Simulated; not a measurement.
Theory: DFT PBE, scalar-relativistic, plane waves, PAW. Several structures of Cd3SnO were relaxed, and the powder pattern of one of them was computed from 10° to 70° in 2θ (λ = 1.5406 Å; lines under 1 % are left out).

Cu Kα1 powder pattern (kinematic, no thermal factors).
2θ (°) (relative intensity): 24.34 (4), 31.18 (100), 32.26 (55), 32.65 (56), 35.31 (58), 39.95 (85), 41.15 (3), 45.77 (62), 52.51 (6), 55.49 (46), 58.94 (2), 60.01 (9), 61.46 (2), 65.03 (11), 65.65 (7), 65.89 (42), 67.50 (8), 68.19 (24), 68.42 (5)

Problem. Which structure gives it?
A.

```
Cd Sn O
1.0
     6.25164    0.00000    0.00000
    -3.12582    5.41408    0.00000
     0.00000    0.00000    6.01826
Cd Sn O
6 2 2
Direct
  0.82636 0.17364 0.75000
  0.17364 0.34729 0.25000
  0.82636 0.65271 0.75000
  0.17364 0.82636 0.25000
  0.65271 0.82636 0.25000
  0.34729 0.17364 0.75000
  0.33333 0.66667 0.75000
  0.66667 0.33333 0.25000
  0.00000 0.00000 0.50000
  0.00000 0.00000 0.00000
```

B.

```
Cd Sn O
1.0
     3.15375    0.00000    0.00000
     0.00000    3.15375    0.00000
     0.00000    0.00000   10.50600
Cd Sn O
3 1 1
Direct
  0.00000 0.00000 0.19507
  0.50000 0.50000 0.97712
  0.50000 0.50000 0.41896
  0.00000 0.00000 0.71291
  0.00000 0.00000 0.50760
```

C.

```
Cd Sn O
1.0
     3.30952    0.00000    0.00000
    -1.65476    2.86612    0.00000
     0.00000    0.00000   10.96039
Cd Sn O
3 1 1
Direct
  0.00000 0.00000 0.75633
  0.33333 0.66667 0.26566
  0.33333 0.66667 0.53574
  0.33333 0.66667 0.99936
  0.00000 0.00000 0.40181
```

Solution. C. Its strongest line, at 2θ = 31.18°, has d = λ/(2 sin θ) = 2.866 Å and is the (1 0 0) reflection of the conventional P3m1 cell with a = 3.310 Å, c = 10.960 Å. The others have their strongest lines at 36.4° (A); 33.1° (B).

The cells needn't be stable.
